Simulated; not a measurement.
# LaAs (rocksalt): zero-pressure volume and bulk modulus with revPBE + D3(BJ)

The task here is to estimate one member of a computed series from the others.

Computed with an electronic-structure code (DFT revPBE + D3(BJ), scalar-relativistic, plane waves, PAW, unless a step's input says otherwise).

1 further run of the same task is left out (set aside as unsound or not needed).

### The structure to begin with

It takes space group Fm-3m (No. 225, cubic). The conventional cell has a = 6.125 Å, b = 6.125 Å, c = 6.125 Å, α = 90.00°, β = 90.00°, γ = 90.00°. Around La (site symmetry m-3m) lie 6 As at 3.06 Å. Around As (site symmetry m-3m) lie 6 La at 3.06 Å.

As a file:

```xyz
2
Lattice="0.0000 3.0625 3.0625 3.0625 0.0000 3.0625 3.0625 3.0625 0.0000" Properties=species:S:1:pos:R:3 pbc="T T T"
La    3.0625    3.0625    3.0625
As    0.0000    0.0000    0.0000
```

At PBE, an earlier run found 2.44 GPa for this cell of 28.723 Å³/atom (6×6×6 mesh), a metal on this mesh.

Set-up of the first run:

input.yaml reads:

```yaml
crystal:
  lattice:
    - [0.0, 3.0624999861, 3.0624999861]
    - [3.0624999861, 0.0, 3.0624999861]
    - [3.0624999861, 3.0624999861, 0.0]
  atoms:
    - { symbol: La, position: [0.5, 0.5, 0.5] }
    - { symbol: As, position: [0.0, 0.0, 0.0] }
basis:
  ecutwfc: 420
  ecutrho_ratio: 4
kpoints:
  mp_grid: { grid: [6, 6, 6] }
hamiltonian:
  xc: revpbe
  dispersion: d3bj
scf:
  occupations: { method: gaussian, width: 0.05 }
output:
  forces: true
  stress: true
  eigenvalues: true
```

Command:

```console
$ dft run input.yaml --threads 4 --pin off --max-ram 6144MiB --backend cpu --events-out ev --progress --plain --runs-dir out
```

Among the steps run: At the given cell; Stepping to 28.560 Å³/atom; Stepping to 28.376 Å³/atom; Volume × 0.98 of the new zero; Volume × 1.02 of the new zero; Volume × 0.96 of the new zero; Volume × 1.04 of the new zero.

One of the session's tables, all rows but one given; the rest of the session is left out.

It belongs to the step «Energy and pressure against volume». 

```
volume (Å³/atom)  energy (meV/atom)  pressure (GPa)
          27.241              10.89            3.18
          27.809                  ?               ?
          28.376               0.00            0.00
          28.944               2.46           -1.36
          29.511               9.51           -2.59
```

Estimate the missing values for volume (Å³/atom) = 27.809.

Worked estimate for «energy (meV/atom)». A straight line through the neighbours (27.241, 10.89) and (28.376, 0.00) gives 10.89 + (0.00 − 10.89) × (27.809 − 27.241) / (28.376 − 27.241) = 5.44; a parabola fitted to 3 rows on both sides gives 2.81.

**Answer.** energy (meV/atom): 2.63; pressure (GPa): 1.51. In «energy (meV/atom)» the line misses by +2.81 and the parabola by +0.18.

Timing: 8 of the runs behind this (inputs of 2 atoms) needed 0.42 to 1.5 s of wall time each (median 0.44 s), on 4 threads of Intel Xeon Platinum 8488C (Sapphire Rapids). Of these: PBE single point, 1.4 s. The hosts were shared, so the times are rough. The program was a development build.
